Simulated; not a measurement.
An input:

```yaml
crystal:
  lattice:
    - [-3.3210090079, 2.9102843701, 1.3798607291]
    - [2.9102843701, -3.3210090079, 1.3798607291]
    - [2.4128342106, 2.4128342106, -2.1321036554]
  atoms:
    - { symbol: Al, position: [0.9895291984, 0.0104708016, 0.0] }
    - { symbol: Al, position: [0.7604708016, 0.2395291984, 0.5] }
hamiltonian:
  xc: rpbe
  pseudopotentials:
    kind: paw
    paw:
      Al: "pseudopotentials/Al.paw"
basis:
  ecutwfc: 420
  fft_grid_basis: typed
kpoints:
  mp_grid: { grid: [26, 26, 18], shift: [0, 0, 0] }
magnetization:
  spin_polarized: false
scf:
  occupations: { method: fermi_dirac, width: 0.1 }
```

Terminal output

```
Engine: dft, aarch64-unknown-linux-gnu
Pseudopotentials: kind: paw
Pseudopotential: Al, paw, valence charge 3, recommended cutoff 420 eV (normal) 
Functional definition: RPBE
  parameter kappa = 0.804
  parameter beta = 0.06672455060314922
  exchange = rpbe_x(kappa = kappa, mu = beta*pi^2/3)
  correlation = pbe_c(beta = beta)
Crystal: 2 atoms, lattice volume = 36.036 Å³
Basis set: ecut = 420 eV, 699 PW (Γ)
Bands: 7, of which v1, the nominal top of the filled ones, is band 3 counted from 1 (2 counted from 0)
Symmetry: 4 space group operations
Space group: C2/c (ITA 15), of the structure as read, at distance tolerance 3.3e-5 Å
k-points: 3174 of 12168
Non-local potential: Al, projectors of the file, l = 0: 2, l = 1: 2, l = 2: 1
PAW form: soft (Blöchl's): semilocal exchange-correlation on the pseudo side does not see the compensation charge
PAW frozen core: Al, regenerated for the run's functional, and the local potential with it (the file was generated under x = pbe(κ = 0.804, μ = 0.2195149727645171), c = pbe(β = 0.06672455060314922))
PAW one-centre angular grid: Al, 110 points (default); XC on 64 Gauss nodes
Initial density: superposition of atomic densities (neutral atoms: chi_scale 0, normalization atom), corrected by the library's trained network
Initial wavefunctions: pseudopotential atomic-orbital guess
Functional: x = rpbe, c = pbe(β = 0.06672455060314922)
SCF iter   1: F=—  HF=-1080.733220 eV  |F-HF|=—  |Δ(HF+E_count)|=         —  Δρ=1.85e-3  dr2=1.37e-3  ethr=1.77e-3  ⟨swp⟩=5.1  Hψ=177327  notcnv=0
SCF iter   2: F=—  HF=-1080.733066 eV  |F-HF|=—  |Δ(HF+E_count)|=   1.54e-4  Δρ=1.18e-3  dr2=5.80e-4  ethr=2.29e-5  ⟨swp⟩=1.2  Hψ=48401  notcnv=0
SCF iter   3: F=—  HF=-1080.732928 eV  |F-HF|=—  |Δ(HF+E_count)|=   1.38e-4  Δρ=5.25e-5  dr2=8.99e-7  ethr=9.67e-6  ⟨swp⟩=2.0  Hψ=29154  notcnv=0
SCF iter   4: F=—  HF=-1080.732927 eV  |F-HF|=—  |Δ(HF+E_count)|=   1.14e-6  Δρ=1.01e-5  dr2=6.06e-8  ethr=1.50e-8  ⟨swp⟩=2.3  Hψ=32297  notcnv=0
iter 5 did not close the SCF: its close was put off for the readings that it lacked (scf_convergence_deferred on its scf_iter line)
SCF iter   5: F=-1080.732927 eV  HF=-1080.732927 eV  |F-HF|=6.45e-9  |Δ(HF+E_count)|=   1.54e-8  Δρ=2.81e-6  dr2=8.84e-9  ethr=1.01e-9  ⟨swp⟩=2.2  Hψ=28862  notcnv=0
SCF iter   6: F=-1080.732927 eV  HF=-1080.732927 eV  |F-HF|=1.54e-10  |Δ(HF+E_count)|=   2.41e-9  Δρ=7.45e-7  dr2=3.55e-10  ethr=1.47e-10  ⟨swp⟩=1.0  Hψ=60063  notcnv=0
SCF 1 converged in 6 iterations: F = -1080.732927 eV  dr2 = 3.55e-10
SCF converged after 6 iterations
Free energy (F): -1080.732927 eV
Harris-Foulkes:  -1080.732927 eV  (|F-HF|=1.54e-10)
Internal energy: -1080.705485 eV  (E = F + TS)
E sigma→0 (E₀):  -1080.719206 eV
Entropy (-TS):   -0.027442 eV (-13.721 meV/atom)
Fermi energy:    7.081646 eV
--- Per-component energies (eV) ---
  E_band       = 17.181256
  E_kinetic    = 43.795664
  E_local      = 14.976029  (includes V_loc(G=0)·N_el)
  E_nonlocal   = 20.186797
  E_hartree    = 0.777487
  E_xc         = -78.801779
  E_vxc        = -56.507646  (∫ρ·V_xc dr)
  E_paw        = -940.145604  (= ΣΔE_a)
  E_vpaw       = -6.824575  (= ΣTr[D̂ρ^β])
  E_aug_tail   = -0.000003  (compensation charges beyond the density's cutoff)
  E_ewald      = -141.459553
  E_core_change = -0.034523  (= ΣΔE_core)
  E_smearing   = -0.027442  (= −TS)
  E_closure    = 0.000000  (closes the sum)
  Σ components = -1080.732927   (vs F -1080.732927, Δ=0.00e0)
```

The run behind this (2 atoms in its input) took 24 s on 2 threads of Arm Neoverse V1. The host was shared, and the program was a development build.
